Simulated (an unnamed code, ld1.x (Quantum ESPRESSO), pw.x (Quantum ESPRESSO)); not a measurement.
# magnesium: does the TM potential hold in the solid?

ld1.x (Quantum ESPRESSO) 7.5 input, shortened:

```
&input
   title='Mg', zed=12., rel=1, dft='PW', iswitch=3,
   config='[Ne] 3s2 3p0 3d-2'
 /
 &inputp
   pseudotype=2, tm=.true., lloc=-1, rcloc=2.80,
   nlcc=.true., new_core_ps=.true., rcore=2.00
 /
3
3S  1  0   2.00   0.00  2.05  2.05  0.0
3P  2  1   0.00   0.00  3.35  3.35  0.0
3D  3  2  -2.00   0.25  3.50  3.50  0.0
 &test
   configts(1)='3s2 3p0'
 /
```

Crystal test: fcc Mg in pw.x 7.5, no spin, 13³ k-points, Fermi–Dirac smearing 0.01 Ry, cutoffs 50/200 Ry. The reference is all-electron LAPW (unnamed code) with the same functional, mesh and smearing; V0 and B0 come from Birch–Murnaghan fits to the pressures at five volumes. Errors are pseudo minus all-electron; Δ is the rms difference of the E(V) curves that follow from these fits, minima aligned, over ±6 % about the mean V0. Mesh and smearing are coarse, so the numbers serve the comparison and aren't converged zero-temperature values; the lattice is a test structure that the element need not adopt.

All-electron: a0 = 4.436 Å (V0 = 21.83 Å³/atom), B0 = 38.5 GPa.

Question: How far does the potential miss the all-electron equation of state?

Answer: mean pressure error (GPa): -0.31; a0 (Å): 4.424; a0 error (%): -0.27; B0 error (%): +0.2; Δ (meV/atom): 1.5. The largest radius (3.50 bohr) exceeds half the bond length (2.97 bohr), so the spheres overlap, which is one possible source of error among others.

```csv
V (Å³/atom),P all-electron (GPa),P pseudo (GPa)
20.779,2.10,1.72
21.326,0.94,0.60
21.873,-0.08,-0.39
22.420,-0.97,-1.26
22.967,-1.77,-2.02
```

Question: At the middle volume, how do free energy and pressure move when the wave cutoff is lowered (ecutrho kept at four times it)?

Answer:

```json
{"cutoff (Ry)": "22", "shift of F (meV/atom)": "+2.2", "shift of P (GPa)": "-0.08"}
{"cutoff (Ry)": "30", "shift of F (meV/atom)": "+0.4", "shift of P (GPa)": "+0.00"}
{"cutoff (Ry)": "40", "shift of F (meV/atom)": "+0.2", "shift of P (GPa)": "-0.01"}
```

The run at the middle volume (84 k-points, 5 iterations) took about 5.2 s on one core of a shared host (Neoverse-V2, 96 threads, 742 GiB, load 31).
